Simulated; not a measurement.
GaAs3: start and end of a relaxation

The guess for GaAs3 was proposed by analogy with related compounds (R-3m, No. 166). Its size is a guess.

start.cif

```cif
data_structure
_symmetry_space_group_name_H-M 'R-3m:H'
_symmetry_Int_Tables_number 166
_cell_length_a 7.7000
_cell_length_b 7.7000
_cell_length_c 10.0500
_cell_angle_alpha 90.000
_cell_angle_beta 90.000
_cell_angle_gamma 120.000
_cell_volume 516.03
loop_
_atom_site_label
_atom_site_type_symbol
_atom_site_symmetry_multiplicity
_atom_site_Wyckoff_symbol
_atom_site_fract_x
_atom_site_fract_y
_atom_site_fract_z
_atom_site_occupancy
Ga1 Ga 6 c 0.33333 0.66667 0.44667 1
As1 As 18 h 0.51000 0.49000 0.22700 1
```

Theory: DFT PBE, scalar-relativistic, plane waves, PAW. Cutoff 420 eV, Gaussian smearing, Γ-centred meshes. Cell and atoms relax first on a coarse mesh, the cell is then made exact in the group found at 0.06 to 0.08 Å, and last on a converged mesh; the steps can't lower the symmetry of their start. No spin polarisation.

end.cif

```cif
data_structure
_symmetry_space_group_name_H-M 'R-3m:H'
_symmetry_Int_Tables_number 166
_cell_length_a 7.6514
_cell_length_b 7.6514
_cell_length_c 10.3331
_cell_angle_alpha 90.000
_cell_angle_beta 90.000
_cell_angle_gamma 120.000
_cell_volume 523.89
loop_
_atom_site_label
_atom_site_type_symbol
_atom_site_symmetry_multiplicity
_atom_site_Wyckoff_symbol
_atom_site_fract_x
_atom_site_fract_y
_atom_site_fract_z
_atom_site_occupancy
Ga1 Ga 6 c 0.33333 0.66667 0.44860 1
As1 As 18 h 0.49196 0.50804 0.22890 1
```

The symmetry stays R-3m (No. 166). The volume per atom grows by 1.5 %, from 21.5 to 21.8 Å³. The shortest distance goes from 2.38 Å (Ga–As) to 2.46 Å (As–As).

```json
{"Volume per atom": "21.83 Å³", "Density": "5.60 g/cm³", "Energy over the elements": "−0.03 eV/atom", "Gap on the 6×6×6 mesh of the 8-atom cell": "0 eV (a metal)"}
```

Formation energies are uncorrected and refer to the elements' standard structures at the same level.

The last run used Gaussian smearing of 0.10 eV. For metals, differences of a few meV/atom aren't resolved. The reference form of As is held partly by dispersion forces, which this level lacks. A structure relaxed within its symmetry needn't be a true minimum. Another cell of the same search, in P3m1, lies 53 meV/atom lower, so this cell isn't the stable form at this level.

Cost: 3 of the runs behind this (PBE cell relaxation; inputs of 8 atoms) took 28 s to 9.6 min of wall time each, on one thread of Arm Neoverse V2. Launch command: `dft run input.yaml --threads 1 --pin off --max-ram 2560MiB --backend cpu --events-out ev --progress --plain --runs-dir out`. The hosts were shared, and the program was a development build.
